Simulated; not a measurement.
**A trial form of AlBSb3P2**

Computed with an electronic-structure code, DFT PBE, scalar-relativistic, plane waves, PAW. Cutoff 420 eV, Gaussian smearing, Γ-centred meshes. Cell and atoms relax first on a coarse mesh, the cell is then made exact in the group found at 0.06 to 0.08 Å, and last on a converged mesh; the steps can't lower the symmetry of their start. No spin polarisation.

This trial cell of AlBSb3P2 was written down by chemical analogy (P3m1, No. 156). Its size is a guess.

```cif
data_structure
_symmetry_space_group_name_H-M 'P3m1'
_symmetry_Int_Tables_number 156
_cell_length_a 3.9000
_cell_length_b 3.9000
_cell_length_c 11.1000
_cell_angle_alpha 90.000
_cell_angle_beta 90.000
_cell_angle_gamma 120.000
_cell_volume 146.21
loop_
_atom_site_label
_atom_site_type_symbol
_atom_site_symmetry_multiplicity
_atom_site_Wyckoff_symbol
_atom_site_fract_x
_atom_site_fract_y
_atom_site_fract_z
_atom_site_occupancy
Al1 Al 1 a 0.00000 0.00000 0.00000 1
B1 B 1 b 0.33333 0.66667 0.26100 1
Sb1 Sb 1 c 0.66667 0.33333 0.55900 1
Sb2 Sb 1 b 0.33333 0.66667 0.85600 1
Sb3 Sb 1 a 0.00000 0.00000 0.71200 1
P1 P 1 b 0.33333 0.66667 0.44100 1
P2 P 1 a 0.00000 0.00000 0.20700 1
```

The zero of energy is the elements' standard structures at the same level; no fitted shifts are applied. The references include black phosphorus.

**Question.** Describe the relaxed structure.

**Answer.** The symmetry stays P3m1 (No. 156). The volume per atom grows by 1.6 %, from 20.9 to 21.2 Å³. The shortest distance goes from 2.00 Å (B–P) to 1.98 Å (B–P). The ratio c/a of the conventional cell changes by a factor of 1.59. Conventional cell: a = 3.359 Å, c = 15.202 Å. Al has 1 P at 2.43 Å and 3 Sb at 3.01 Å; around B lie 4 P at 1.98–2.03 Å; Sb on its first site has 3 P at 2.56 Å, 6 Sb at 3.36 Å and 3 Sb at 3.86 Å; around Sb on its second site lie 3 Al at 3.01 Å and 9 Sb at 3.36–3.46 Å; P on its first site has 1 B at 1.98 Å and 3 Sb at 2.56 Å; 2 more sites not described.

```cif
data_structure
_symmetry_space_group_name_H-M 'P 1'
_symmetry_Int_Tables_number 1
_cell_length_a 3.3595
_cell_length_b 3.3595
_cell_length_c 15.2023
_cell_angle_alpha 90.000
_cell_angle_beta 90.000
_cell_angle_gamma 120.000
_cell_volume 148.59
loop_
_atom_site_label
_atom_site_type_symbol
_atom_site_fract_x
_atom_site_fract_y
_atom_site_fract_z
_atom_site_occupancy
Al1 Al 0.00000 0.00000 0.05667 1
B1 B 0.33333 0.66667 0.25681 1
Sb1 Sb 0.66667 0.33333 0.49717 1
Sb2 Sb 0.33333 0.66667 0.90506 1
Sb3 Sb 0.00000 0.00000 0.71635 1
P1 P 0.33333 0.66667 0.38722 1
P2 P 0.00000 0.00000 0.21672 1
```

**Question.** Give its energy and gap.

**Answer.** The formation energy is +0.20 eV/atom and the gap on the 12×12×4 mesh of the 7-atom cell is 0 eV (a metal).

The separate elements lie lower, so it is unstable against them.

The last run used Gaussian smearing of 0.10 eV. No dispersion correction is applied, so the spacing and binding between layers, chains or molecules are poorly described. These runs have no spin–orbit coupling, which can matter for Sb. An odd number of electrons in the primitive cell allows no gap without spin; a larger cell or a magnetic state could open one. The cell is a metal run without spin; a magnetic state may lie lower. The reference form of P is held partly by dispersion forces, which this level lacks. A structure relaxed within its symmetry needn't be a true minimum. Another cell of the same search, in Amm2, lies 146 meV/atom lower, so this cell isn't the stable form at this level.

Time and hardware: 3 of the runs behind this (PBE cell relaxation; inputs of 7 atoms) took 82 s to 12 min of wall time each, on 1 to 4 threads of Intel Xeon Platinum 8488C (Sapphire Rapids). Launch command of the longest: `dft run input.yaml --threads 1 --pin off --max-ram 2560MiB --backend cpu --events-out ev --progress --plain --runs-dir out`. The hosts were shared with other jobs. The program was a development build.
